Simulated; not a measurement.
**Cu: settings compared**

Run with:

```bash
dft run input.yaml --threads 1 --pin off --max-ram 2560MiB --backend cpu --events-out ev --progress --plain --runs-dir out
```

input.yaml:

```yaml
crystal:
  lattice:
    - [2.616873, 0.0, 0.0]
    - [-1.308437, 2.266282, 0.0]
    - [0.0, 0.0, 4.169643]
  atoms:
    - { symbol: Cu, position: [0.33333, 0.66667, 0.25] }
    - { symbol: Cu, position: [0.66666, 0.33333, 0.75] }
  symmetry: { tolerance: 0.0003 }
kpoints:
  mp_grid: { grid: [8, 8, 4], shift: [0, 0, 0] }
magnetization:
  spin_polarized: false
scf:
  occupations: { method: fermi_dirac }
hamiltonian:
  pseudopotentials: { kind: paw }
  xc: pbe
basis:
  ecutwfc: 420
output:
  forces: true
  stress: true
  eigenvalues: true
  write_density: true
  write_potential: true
  elf: true
  volumetric_format: npy
```

Origin of the cell: a known structure type with other elements, at an estimated volume, so it need not be a known compound.

The smearing width isn't typed, so it takes its default of 0.1 eV.

Output of this run (shortened):

```
Warning: the atoms were moved onto the symmetric positions of the space group found under crystal.symmetry.tolerance 3.0e-4 (fractional; no operation is sought that the atoms, as they stand i […]
Pseudopotentials: kind: paw
Pseudopotential: Cu, paw, valence charge 19, recommended cutoff 420 eV (normal), Cu.paw
Functional definition: PBE
  exchange = pbe_x(kappa = kappa, mu = beta*pi^2/3)
  correlation = pbe_c(beta = beta)
Crystal: 2 atoms, lattice volume = 24.728 Å³
Basis set: ecut = 420 eV, 487 PW (Γ), exchange–correlation on 36×36×60 points (8 copies of the dense FFT grid, shifted against one another)
Bands: 23, of which v1, the nominal top of the filled ones, is band 19 counted from 1 (18 counted from 0)
Symmetry: 24 space group operations
Space group: P63/mmc (ITA 194), of the structure as read, at distance tolerance 8.7e-4 Å
k-points: 30 of 256
[… 2 lines left out …]
Initial density: superposition of atomic densities (neutral atoms: chi_scale 0, normalization atom), corrected by the library's trained network
Functional: x = pbe(κ = 0.804, μ = 0.219515), c = pbe(β = 0.066725)
SCF iter   1: F=—  HF=-13250.312634 eV  Δρ=1.84e-3  dr2=3.36e-4
SCF iter   2: F=—  HF=-13250.312899 eV  Δρ=1.10e-3  dr2=1.40e-4
SCF iter   3: F=—  HF=-13250.312942 eV  Δρ=4.99e-4  dr2=3.17e-5
SCF iter   4: F=—  HF=-13250.312936 eV  Δρ=4.92e-5  dr2=2.36e-7
SCF iter   5: F=-13250.312936 eV  HF=-13250.312936 eV  Δρ=1.54e-5  dr2=1.78e-8
SCF iter   6: F=-13250.312936 eV  HF=-13250.312936 eV  Δρ=1.12e-6  dr2=9.25e-11
SCF 1 converged in 6 iterations: F = -13250.312936 eV  dr2 = 9.25e-11
SCF converged after 6 iterations
Free energy (F): -13250.312936 eV
Harris-Foulkes:  -13250.312936 eV  (|F-HF|=3.46e-11)
Internal energy: -13250.281098 eV  (E = F + TS)
E sigma→0 (E₀):  -13250.297017 eV
Entropy (-TS):   -0.031838 eV (-15.919 meV/atom)
Fermi energy:    15.715217 eV
--- Per-component energies (eV) ---
  E_band       = -750.457738
  E_kinetic    = 598.827841
  E_local      = -8270.915528  (includes V_loc(G=0)·N_el)
  E_nonlocal   = 780.786617
  E_hartree    = 3638.415776
  E_xc         = -178.370818
  E_vxc        = -230.128349  (∫ρ·V_xc dr)
  E_paw        = -3326.918168  (= ΣΔE_a)
  E_vpaw       = -905.861102  (= ΣTr[D̂ρ^β])
  E_aug_tail   = 0.000533  (compensation charges beyond the density's cutoff)
  E_ewald      = -6492.107352
  E_smearing   = -0.031838  (= −TS)
  Σ components = -13250.312936   (vs F -13250.312936, Δ=0.00e0)
--- Forces (eV/Å), atoms counted from 1 ---
  atom   1  Cu    -0.000000     0.000000     0.000000
  atom   2  Cu     0.000000    -0.000000     0.000000
  max |Σ_I F_I| component: 2.31e-18 eV/Å
--- Stress (GPa, compression-positive) ---
       -4.201357      -0.000000       0.000000
       -0.000000      -4.201357       0.000000
        0.000000       0.000000      -2.994222
  P = ⅓ Tr σ = -3.7990 GPa (-37.990 kbar)
```

The same input was run again with these changes:

1. `kpoints.mp_grid.shift` [0, 0, 0] → [0.5, 0.5, 0.5]; `scf.occupations.width` default → 0.3
2. `scf.eigensolver.kind` default → davidson; `scf.occupations.method` fermi_dirac → tetrahedron_uncorrected
3. `kpoints.mp_grid.shift` [0, 0, 0] → [0.5, 0.5, 0.5]
4. `crystal.lattice` scaled; `scf.max_iter` default → 50

| run | end | SCF iterations | P (GPa) | max force component (eV/Å) | moment (μB) | ΔE(σ→0) (meV/atom) |
| --- | --- | --- | --- | --- | --- | --- |
| base | converged | 6 | -3.80 | 0.000 | – | 0 |
| 1 | converged | 6 | -3.71 | 0.005 | – | -7.87 |
| 2 | converged | 6 | -3.37 | 0.000 | – | 106.65 |
| 3 | converged | 6 | -4.13 | 0.020 | – | -15.84 |
| 4 | converged | 6 | 430.36 | 0.000 | – | – |

Energies are compared only where functional, datasets, charge and starting cell are the same.

Not properties of the system: run 1 (too coarse or loose: `scf.occupations.width` = 0.3), run 4 (a lattice far too small).

Caveats of the base run: no moments, though an odd count or open d shells may carry them; the k mesh is coarse if the cell is a metal.

Run 1: the k mesh keeps only part of the crystal's symmetry; wide smearing.
Run 3: the k mesh keeps only part of the crystal's symmetry.

The base run took 1 s of wall time on 1 CPU thread(s) of a shared host, from the program's own first density.
